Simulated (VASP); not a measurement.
AlGaN2, 16 atoms in the cell. The structure is orthorhombic, space group Pna2_1 (No. 33). Conventional cell: a = 5.493 Å, b = 6.339 Å, c = 5.142 Å, α = 90.00°, β = 90.00°, γ = 90.00°. Al (site symmetry 1) is surrounded by 4 N at 1.90 to 1.91 Å. Ga (site symmetry 1) has 4 N at 1.97 to 1.98 Å as nearest neighbours. N (site symmetry 1) has 2 Al at 1.90 Å and 2 Ga at 1.97 to 1.98 Å as nearest neighbours. N (site symmetry 1) is surrounded by 2 Al at 1.90 to 1.91 Å and 2 Ga at 1.97 Å. The cell was built by a generator and needn't be a form met in nature.

* Program: VASP 6.6.1
* Task: single point
* Functional: PBE
* Potentials or basis: VASP PAW PBE potentials, release 64 (Al, Ga_d, N)
* Cutoff: 520 eV
* k mesh: 3 × 3 × 4
* Occupations: gaussian, width 0.05 eV
* Spin: no spin polarisation
* Further INCAR settings: PREC = Normal; LREAL = Auto; ALGO = Fast; EDIFF = 1e-05

Potentials or basis: VASP PAW PBE potentials, release 64 (Al, Ga_d, N).

Command:

```sh
$ cat potpaw_PBE.64/Al/POTCAR potpaw_PBE.64/Ga_d/POTCAR potpaw_PBE.64/N/POTCAR > POTCAR
$ mpirun -np 1 vasp_std > vasp.out
```

Hardware: 1 thread of AMD EPYC 9R45 96-Core Processor (Zen 5) (shared host).

**Question.** Estimate the wall time of this run.

**Answer.** It took 61 s on 1 thread of AMD EPYC 9R45 96-Core Processor (Zen 5), on a shared host, peak memory 0.2 GiB. Counts: scf iterations 17, k points 12.
